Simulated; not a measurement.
**Two states of GdTiSi**

```
CELL_PARAMETERS angstrom
3.97637 0.02757 -0.01171
0.02757 4.04767 -0.05152
-0.02210 -0.09729 7.55096
ATOMIC_POSITIONS crystal
Ti 0.71985 0.28347 0.99653
Ti 0.24009 0.72654 0.00073
Gd 0.27268 0.25128 0.65478
Gd 0.73299 0.73811 0.39468
Si 0.26205 0.28996 0.23709
Si 0.71019 0.74101 0.75307
```

Single point with r2SCAN. Cutoff 500 eV, PAW datasets, 5×5×3 (shifted by 0.5, 0, 0 steps) k mesh, fermi-dirac filling (width 0.1 eV).

State A: Ti1 down, Ti2 down, Gd3 up, Gd4 up (collinear spin). State B: Ti1 up, Ti2 up, Gd3 up, Gd4 up (collinear spin).

Q: Compare the two self-consistent states.

A: State A is lower by 7.3 meV an atom at zero smearing; in free energy at this smearing B lies +4.8 meV an atom from A. So small a gap isn't resolved on this mesh where a state is a metal.

```json
{"state": "A", "free energy (meV/atom)": "0.0", "largest moment in a small sphere (μB)": "7.18", "net moment (μB/cell)": "13.63", "gap on mesh (eV)": "metal", "pressure (GPa)": "5.2", "largest force (eV/Å)": "2.96"}
{"state": "B", "free energy (meV/atom)": "4.8", "largest moment in a small sphere (μB)": "7.21", "net moment (μB/cell)": "17.65", "gap on mesh (eV)": "metal", "pressure (GPa)": "5.4", "largest force (eV/Å)": "2.84"}
```

Origin: a strained cell with displaced atoms, so it need not be a known compound. Caveats: the k mesh is coarse if the cell is a metal; atoms or cell far from equilibrium; f shells without a U or exact exchange are poorly placed.

Time and hardware: of two timed runs behind this (inputs of 6 atoms), the shorter took 1.9 min of wall time and the longer 2.4 min, on one thread (processor not recorded). The program was a development build.
